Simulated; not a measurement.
BAs (zincblende) was relaxed with r2SCAN, strained in 3 ways (changes of length per length), its atoms relaxed again with r2SCAN, and run with HSE06 in a plane-wave code. No spin polarisation and no zero-point or thermal motion.

Xy shear, engineering strain (angle) +5.67 %. Input:
```yaml
crystal:
  lattice:
    - [0.0678094466, 2.3918676038, 2.3918676038]
    - [2.3918676038, 0.0678094466, 2.3918676038]
    - [2.4596770503, 2.4596770503, -1.0e-10]
  atoms:
    - { symbol: B, position: [0.0022982925, 0.0022982925, -0.0022982925] }
    - { symbol: As, position: [0.2477017075, 0.2477017075, 0.2522982925] }
kpoints:
  mp_grid: { grid: [6, 6, 6] }
  band_path:
    path:
      - [0.0, 0.0, 0.0]
      - [-0.5, -0.5, 0.0]
      - [-0.375, -0.375, 0.25]
      - [-0.375, 0.0, 0.375]
      - [0.0, 0.0, 0.5]
      - [-0.5, -0.25, 0.25]
      - [0.0, 0.4, 0.4]
    npoints: 1
hamiltonian:
  xc: hse06
scf:
  occupations: { method: fixed }
  n_extra_bands: 4
output:
  forces: true
  stress: true
  eigenvalues: true
```

Main results, then levels in eV from the Fermi energy at the points of the path (names of the unstrained zone, bands numbered from 0):
```
Crystal: 2 atoms, lattice volume = 27.346 Å³
Basis set: ecut = 420 eV, 531 PW (Γ)
Symmetry: 4 space group operations
Space group: Imm2 (ITA 44)
k-points: 46 of 216 (time reversal used)
Free energy (F): -5013.431905 eV
Fermi energy:    10.919538 eV
--- Forces (eV/Å), atoms counted from 1 ---
  atom   1  B       0.00000      0.00000      0.01583
  atom   2  As      0.00000      0.00000    -0.01586
--- Stress (GPa, compression-positive) ---
       -0.500092      -8.991781       0.000000
       -8.991781      -0.500092       0.000000
        0.000000       0.000000      -1.074091
  P = ⅓ Tr σ = -0.6914 GPa (-6.914 kbar)
```
```tsv
point	band_6	band_7	band_8	band_9	band_10	band_11
Γ	-0.427	-0.275	0.000	3.422	3.597	4.377
X	-9.695	-5.110	-4.215	1.283	2.521	12.588
U	-9.242	-6.787	-3.616	3.115	5.436	10.405
K	-9.263	-6.696	-4.022	2.526	6.319	9.935
L	-9.925	-2.076	-1.937	3.663	5.486	5.850
W	-9.175	-6.184	-5.863	5.709	6.810	7.390
(0,0.400,0.400)	-8.304	-4.431	-4.424	1.604	2.754	11.382
```

HSE06 gives an indirect gap of 1.28 eV, from Γ to X; the least direct gap is 3.42 eV at Γ. (Strain can split the valleys, and only one was followed off the mesh: the true gap may be a little smaller.) The mean pressure at these positions is -0.7 GPa, compression counted positive. (The program warns that its thresholds are loose for a hybrid's stress.)

Uniaxial -1.05 % along [111], other directions held. These blocks change:
```yaml
crystal:
  lattice:
    - [-0.0167430732, 2.3751245305, 2.3751245305]
    - [2.3751245305, -0.0167430732, 2.3751245305]
    - [2.3751245305, 2.3751245305, -0.0167430732]
  atoms:
    - { symbol: B, position: [-0.0003080618, -0.0003080618, -0.0003080618] }
    - { symbol: As, position: [0.2503080618, 0.2503080618, 0.2503080618] }
```

```
Crystal: 2 atoms, lattice volume = 27.081 Å³
Basis set: ecut = 420 eV, 531 PW (Γ)
Symmetry: 6 space group operations
Space group: R3m (ITA 160)
k-points: 32 of 216 (time reversal used)
Free energy (F): -5013.473632 eV
Fermi energy:    10.899118 eV
--- Forces (eV/Å), atoms counted from 1 ---
  atom   1  B     -0.00198    -0.00198    -0.00198
  atom   2  As      0.00198      0.00198      0.00198
--- Stress (GPa, compression-positive) ---
        0.485028       1.132669       1.132669
        1.132669       0.485028       1.132669
        1.132669       1.132669       0.485028
  P = ⅓ Tr σ = 0.4850 GPa (4.850 kbar)
```
```tsv
point	band_6	band_7	band_8	band_9	band_10	band_11
Γ	-0.082	-0.082	0.000	4.014	4.014	4.174
X	-9.585	-4.610	-4.497	1.958	2.130	12.974
U	-9.160	-6.581	-3.944	2.628	6.634	10.591
K	-9.154	-6.604	-3.844	2.770	6.408	10.570
L	-9.816	-2.047	-2.020	3.594	5.636	5.731
W	-9.079	-6.074	-5.757	6.120	7.139	7.654
(0,0.400,0.400)	-8.176	-4.357	-4.245	1.764	2.925	11.881
```

With HSE06 the valence top lies at Γ and the conduction bottom at Γ–X (0.80 of the way from Γ), 1.76 eV higher; the smallest vertical gap, at Γ, is 4.01 eV. (Strain can split the valleys, and only one was followed off the mesh: the true gap may be a little smaller.) With the atoms held, the mean pressure is +0.5 GPa (compression positive). The stress of a hybrid is loosely converged here.

Task: Uniaxial -2.04 % along z, other directions held gives these blocks instead:
```yaml
crystal:
  lattice:
    - [0.0, 2.3918676038, 2.3430735046]
    - [2.3918676038, 0.0, 2.3430735046]
    - [2.3918676038, 2.3918676038, 0.0]
  atoms:
    - { symbol: B, position: [0.0, 0.0, 0.0] }
    - { symbol: As, position: [0.25, 0.25, 0.25] }
```
What comes out?

Result:
```
Crystal: 2 atoms, lattice volume = 26.810 Å³
Basis set: ecut = 420 eV, 531 PW (Γ)
Symmetry: 8 space group operations
Space group: I-4m2 (ITA 119)
k-points: 30 of 216 (time reversal used)
Free energy (F): -5013.468309 eV
Fermi energy:    11.146040 eV
--- Forces (eV/Å), atoms counted from 1 ---
  atom   1  B       0.00000      0.00000      0.00000
  atom   2  As      0.00000      0.00000      0.00000
--- Stress (GPa, compression-positive) ---
        0.476897       0.000000       0.000000
        0.000000       0.476897       0.000000
        0.000000       0.000000       4.994037
  P = ⅓ Tr σ = 1.9826 GPa (19.826 kbar)
```
```tsv
point	band_6	band_7	band_8	band_9	band_10	band_11
Γ	-0.209	-0.209	0.000	3.913	4.049	4.049
X	-9.608	-4.823	-4.823	1.746	1.805	13.031
U	-9.207	-6.733	-4.163	2.429	6.220	10.570
K	-9.339	-6.755	-3.945	2.703	6.588	10.527
L	-9.977	-2.293	-2.031	3.497	5.489	5.720
W	-9.200	-6.222	-5.891	5.945	6.960	7.524
(0,0.400,0.400)	-8.370	-4.382	-4.338	1.770	2.892	11.646
```
HSE06 gives an indirect gap of 1.60 eV, from Γ to Γ–X (0.67 of the way from Γ); the least direct gap is 3.91 eV at Γ. (Strain can split the valleys, and only one was followed off the mesh: the true gap may be a little smaller.) The mean pressure at these positions is +2.0 GPa, compression counted positive. (The program warns that its thresholds are loose for a hybrid's stress.)

The runs are scalar-relativistic, without spin-orbit coupling.

The meshes of the hybrids are coarse, so their gaps aren't converged to the digits shown.

Time and hardware: 3 timed runs behind this (HSE06 single point; inputs of 2 atoms) needed 20 to 24 s of wall time each, on 4 threads (processor not recorded). The program was a development build.
